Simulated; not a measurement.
This WF4 structure is the end of a relaxation. The cell was found from a structure generator's guess, not taken from experiment.

Theory: DFT PBE, scalar-relativistic, plane waves, PAW. Cutoff 420 eV, Γ-centred mesh, Gaussian smearing, no spin polarisation.

```yaml
crystal:
  lattice:
    - [3.26736, -4.44943, 0.00000]
    - [3.26736, 4.44943, 0.00000]
    - [0.00000, 0.00000, 3.42872]
  atoms:
    - { symbol: W, position: [0.00000, 0.00000, 0.00000] }
    - { symbol: F, position: [0.79343, 0.20657, 0.00000] }
    - { symbol: F, position: [0.17975, 0.17975, 0.50000] }
    - { symbol: F, position: [0.82025, 0.82025, 0.50000] }
    - { symbol: F, position: [0.20657, 0.79343, 0.00000] }
```

Formation energies are uncorrected and refer to the elements' standard structures at the same level (F₂ as a molecule).

Question: Find its symmetry and describe it.

Answer: Cmmm (No. 65). Conventional cell: a = 6.535 Å, b = 8.899 Å, c = 3.429 Å. Around W lie 2 F at 1.84 Å and 4 F at 2.08 Å; around F on a site of symmetry m2m lies 1 W at 1.84 Å; around F on a site of symmetry 2mm lie 2 W at 2.08 Å and 1 F at 2.35 Å.

Question: How far does it lie from the elements in energy?

Answer: −2.173 eV/atom.

Question: Is it a metal?

Answer: No, the gap on the 8×8×10 mesh is 0.21 eV.

The last run used an 8×8×10 mesh (in the run's order of axes) for its 5-atom cell and Gaussian smearing of 0.01 eV. No dispersion correction is applied, so the spacing and binding between layers, chains or molecules are poorly described. These runs have no spin–orbit coupling, which can matter for W. Kohn–Sham gaps at this level usually fall short of measured ones. Small gaps are read on the mesh alone, and bands can cross between its points. A structure relaxed within its symmetry needn't be a true minimum. Another cell of the same search, in P-1, lies 169 meV/atom lower, so this cell isn't the stable form at this level.

Run times: 4 of the runs behind this (PBE cell relaxation; inputs of 5 to 10 atoms) took 37 s to 12 min of wall time each, on 1 to 4 threads of Arm Neoverse N1. Launch command of the longest: `dft run input.yaml --threads 1 --pin off --max-ram 2560MiB --backend cpu --events-out ev --progress --plain --runs-dir out`. The hosts were shared, and the program was a development build.
